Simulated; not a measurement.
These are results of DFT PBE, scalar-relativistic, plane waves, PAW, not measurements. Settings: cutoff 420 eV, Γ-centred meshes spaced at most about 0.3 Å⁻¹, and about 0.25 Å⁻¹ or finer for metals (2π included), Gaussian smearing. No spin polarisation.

Each guess is relaxed in cell and atoms at zero pressure, on a coarse mesh first where it starts far from rest and then on a converged one. The steps can't lower the symmetry of the start, but it can rise. Energies are static (0 K, no zero-point motion).

Two unrelaxed guesses for In₃B₂As:

Guess 1.

Space group R-3m:H (No. 166). a = 6.482 Å, b = 6.482 Å, c = 11.181 Å, α = 90.00°, β = 90.00°, γ = 120.00°
```tsv
atom	site	symmetry	x	y	z
In	9e	.2/m	0.1667	0.3333	0.3333
B	6c	3m	0.3333	0.6667	0.0040
As	3b	-3m	0.3333	0.6667	0.1667
```

Guess 2.

Space group P6/mmm (No. 191). a = 4.477 Å, b = 4.477 Å, c = 6.382 Å, α = 90.00°, β = 90.00°, γ = 120.00°
| atom | site | symmetry | x | y | z |
| --- | --- | --- | --- | --- | --- |
| In | 2d | -6m2 | 0.3333 | 0.6667 | 0.5000 |
| In | 1a | 6/mmm | 0.0000 | 0.0000 | 0.0000 |
| B | 2c | -6m2 | 0.3333 | 0.6667 | 0.0000 |
| As | 1b | 6/mmm | 0.0000 | 0.0000 | 0.5000 |

Problem. Which guess leads to the lower structure, and by how much?

Solution. Guess 1 ends lower, by 129 meV/atom. Guess 1: R-3m at 22.6 Å³/atom → R-3m at 37.1 Å³/atom; Guess 2: P6/mmm at 18.5 Å³/atom → P6/mmm at 19.4 Å³/atom. Counting As or B atoms around In (for each partner element, those within 1.25 times its shortest distance or 1.15 times the sum of covalent radii, where it is the nearest in units of that sum or under 1.3; a plus sign parts groups by distance over the sum of covalent radii; a slash parts the counts of unlike sites), the end of guess 1 has In 2+2 and the end of guess 2 has In 2/5. End of guess 1. Conventional cell: a = 7.606 Å, c = 13.334 Å. In is surrounded by 2 B at 2.20 Å and 2 As at 3.12 Å; around B lie 3 In at 2.20 Å and 1 As at 2.28 Å; around As lie 2 B at 2.28 Å. End of guess 2. Conventional cell: a = 5.116 Å, c = 5.144 Å. In on a site of symmetry -6m2 is surrounded by 2 B at 2.57 Å, 3 In at 2.95 Å and 3 As at 2.95 Å; around B lie 2 In at 2.57 Å, 3 B at 2.95 Å and 3 In at 2.95 Å; As is surrounded by 2 In at 2.57 Å and 6 In at 2.95 Å; 1 more site not described.

Ends held by symmetry can be saddle points. Neither end is the lowest form computed: that has space group P-3m1 (No. 164) and lies 198 meV/atom below the better end. Even the lowest of the cells shown lies +0.96 eV/atom against the elements. Some candidate types were left out of the draw beforehand, so a known form may be missing.
